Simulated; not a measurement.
`[NH2][GaH][AsH2]` + acetic acid → `CC(=O)O[AsH2]` + `[NH2][GaH2]` at 500 K and 1 bar (cleavage of the As–Ga bond).

Program: an electronic-structure code. Geometries: PBE0-D4/def2-TZVP. ΔE: electronic, gas phase. CCSD(T)/CBS adds triple-zeta CCSD(T) − MP2 to the extrapolated MP2 energy (def2 sets, frozen cores). For As, Ga outer-core shells are correlated without core-valence functions, which leaves a few kJ/mol of doubt a bond. Scalar relativity is left out up to krypton. Each species was taken in one conformer, which may not be the lowest.

```json
{"species": "`[NH2][GaH][AsH2]`", "CCSD(T)/CBS energy (Eh)": "-4216.68718", "H − E (kJ/mol)": "167.9", "S (J/(mol·K))": "399.4"}
{"species": "`CC(=O)O`", "CCSD(T)/CBS energy (Eh)": "-228.87529", "H − E (kJ/mol)": "193.9", "S (J/(mol·K))": "329.7"}
{"species": "`CC(=O)O[AsH2]`", "CCSD(T)/CBS energy (Eh)": "-2464.47320", "H − E (kJ/mol)": "221.0", "S (J/(mol·K))": "406.0"}
{"species": "`[NH2][GaH2]`", "CCSD(T)/CBS energy (Eh)": "-1981.05479", "H − E (kJ/mol)": "130.3", "S (J/(mol·K))": "302.1"}
```

H − E and S are ideal-gas, rigid-rotor, harmonic terms from PBE0-D4/def2-TZVP, for one conformer and one mirror image of each species. 1 Eh = 2625.50 kJ/mol, R = 8.31446 J/(mol·K).

By hand: ΔE, ΔH, ΔS and ΔG.

ΔE = (-2464.47320) + (-1981.05479) − (-4216.68718) − (-228.87529) = 0.03448 Eh = 90.5 kJ/mol. Δ(H − E) = 221.0 + 130.3 − 167.9 − 193.9 = -10.5, so ΔH = 80.0 kJ/mol. ΔS = 406.0 + 302.1 − 399.4 − 329.7 = -21.0 J/(mol·K). ΔG = 80.0 − 500 × (-21.0)/1000 = 90.5 kJ/mol.

By hand: the equilibrium constant, and the temperature at which ΔG would vanish if ΔH and ΔS stayed fixed.

log₁₀ K = −ΔG/(RT ln 10) = -9.5. ΔH and −TΔS have one sign here, so there is no such temperature.

ΔH outweighs TΔS. A doubt of 5 kJ/mol in ΔE shifts log₁₀ K by 0.5 here. Other conformers and mirror images would add mixing entropy, several J/(mol·K) or more a flexible species. These are equilibria of isolated gas molecules and say nothing of rates. Largest T1 diagnostic: 0.015 (customary marks: 0.02 for closed shells, 0.045 for open ones).

Wall times of runs on species here (6 to 10 atoms): PBE0-D4/def2-TZVP relaxation (4 runs), 2.3 to 65 s each; PBE0-D4/def2-TZVP vibrational analysis (4 runs), 11 s to 2.8 min each. They ran on 2 to 4 threads of various AMD EPYC, Arm Neoverse and Intel Xeon processors (where recorded). Some hosts were shared with other jobs. The program was a development build.
